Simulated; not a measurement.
A crystal relaxed with r2SCAN has space group P-4m2 (No. 115) and a = 4.314 Å, c = 5.985 Å.

```
atom  site       x       y       z
  Mg    1a  0.0000  0.0000  0.0000
  Se    2g  0.0000  0.5000  0.2355
  Xx    1c  0.5000  0.5000  0.5000
```

r2SCAN gives a direct gap of 1.03 eV at Γ. With HSE06 the gap is 1.48 eV and direct, at Γ. Meshes: r2SCAN 6×6×4, HSE06 4×4×4. r2SCAN's ε∞ is 6.9 along x and y, 6.4 along z.

Problem. Which element is Xx?
A. Hg
B. Zn
C. Cd

Solution. A. Xx is Hg: MgHgSe2 as one 4-atom ordering (P-4m2) on the zincblende lattice. Mg has 4 Se at 2.58 Å; Se has 2 Mg at 2.58 Å and 2 Hg at 2.68 Å; Hg has 4 Se at 2.68 Å.

These are computed values for a spin-unpolarised cell that may be hypothetical; none is a measurement.

Spin-orbit coupling is left out; in compounds of Pb, Bi, Tl or Hg it can lower a gap by up to about 1 eV, split its edges or invert the bands.

The meshes of the hybrids are coarse, so their gaps aren't converged to the digits shown.

Cost: 7 timed runs behind this (inputs of 4 atoms) took 15 s to 4.9 min of wall time each (median 54 s), on 2 threads of Arm Neoverse V1. For example: r2SCAN single point, 15 s; HSE06 single point, 2.1 min. Each time covers all that its run computed. The hosts were shared, so the times are rough. The program was a development build.
